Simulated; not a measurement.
GeSi in the zincblende structure (r2SCAN geometry), in the program:

```
CELL_PARAMETERS angstrom
0.00000 2.77233 2.77233
2.77233 0.00000 2.77233
2.77233 2.77233 0.00000
ATOMIC_POSITIONS crystal
Ge 0.00000 0.00000 0.00000
Si 0.25000 0.25000 0.25000
```

G0W0@PBE with 160 empty bands, a screening cutoff of 140 eV and a 4×4×4 mesh (PAW, contour deformation) gives 1.020 eV over the mesh points, from a PBE gap of 0.602 eV; it sums over 169 bands with 169 plane waves in the screening and a wave cutoff of 420 eV. No extrapolation in bands, cutoff or mesh was made for G0W0. Values at 0 K without nuclear motion; spin polarisation is off, and the phase may be a hypothetical one.

(1) Estimate the gap with frequency model Godby-Needs pole.

(2) Estimate the gap with mesh 6×6×6, empty bands 69, screening cutoff 80 eV.

(3) Estimate the gap with potentials of the kind norm-conserving.

(4) Estimate the gap with starting point LDA.

## Answers

(1) 1.004 eV (-0.016 eV), from a Kohn-Sham gap of 0.602 eV.

(2) 0.941 eV (-0.079 eV), from a Kohn-Sham gap of 0.612 eV.

(3) 1.019 eV (-0.001 eV), from a Kohn-Sham gap of 0.599 eV.

(4) 0.957 eV (-0.063 eV), from a Kohn-Sham gap of 0.494 eV.

Spin-orbit coupling is left out.

Time and hardware: 5 timed runs behind this (inputs of 2 atoms) took 32 to 69 s of wall time each (median 52 s), on 2 threads (processor not recorded). Launch command: `dft run input.yaml --threads 2 --pin off --max-ram 3686MiB --backend cpu --events-out ev --progress --plain --runs-dir out`. The program was a development build.
